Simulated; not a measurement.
Trial structure of Ti2NO, not yet relaxed:

```
CELL_PARAMETERS angstrom
1.61750 0.93386 5.28273
-1.61750 0.93386 5.28273
0.00000 -1.86773 5.28273
ATOMIC_POSITIONS crystal
Ti 0.25000 0.25000 0.25000
Ti 0.75000 0.75000 0.75000
N 0.50000 0.50000 0.50000
O 0.00000 0.00000 0.00000
```

Theory: DFT PBE, scalar-relativistic, plane waves, PAW. Cutoff 420 eV; k points 6×6×6 on the computed 4-atom cell (Γ-centred); Gaussian smearing, width 0.10 eV; collinear spin from starting moments 1.0 1.0 0.0 0.0 μB.

The zero of energy is the elements' standard structures at the same level (N₂, O₂ as molecules); no fitted shifts are applied.

Question: What does a single point on this coarse mesh give?

Answer: The pressure is -33.3 GPa (the mean over three directions, positive in compression), the largest force is 1.64 eV/Å, and the energy is −1.73 eV/atom against the elements. The shortest distance is 2.29 Å.

Question: Is it a good guess?

Answer: A rough one: relaxing gains about 0.38 eV/atom (the start's value is from the coarse mesh, so the gain is rough) in 13 ionic steps and ends at −2.11 eV/atom on the finer mesh. The symmetry stays R-3m (No. 166). The volume per atom shrinks by 17.9 %, from 12.0 to 9.8 Å³. The shortest distance goes from 2.29 Å (Ti–N and Ti–O) to 2.06 Å (Ti–N). Conventional cell: a = 3.020 Å, c = 14.936 Å. Ti has 3 N at 2.06 Å, 3 O at 2.23 Å and 3 Ti at 2.81 Å; N has 6 Ti at 2.06 Å; around O lie 6 Ti at 2.23 Å.

The last run used an 18×18×18 mesh for its 4-atom cell and Gaussian smearing of 0.10 eV. An odd number of electrons in the primitive cell allows no gap without spin; a larger cell or a magnetic state could open one. The relaxation can't lower the symmetry of the start, and the grade says only how near the guess is to its own end. A structure relaxed within its symmetry needn't be a true minimum.

Wall time of the runs with 4 atoms in the input, where recorded: PBE single point, 8.9 s; PBE cell relaxation (2 runs), 43 s to 2 min each. They ran on one thread of Intel Xeon Platinum 8375C (Ice Lake). Launch command: `dft run input.yaml --threads 1 --pin off --max-ram 2560MiB --backend cpu --events-out ev --progress --plain --runs-dir out`. The times give a sense of scale, and aren't a controlled comparison. The hosts were shared, and the program was a development build.
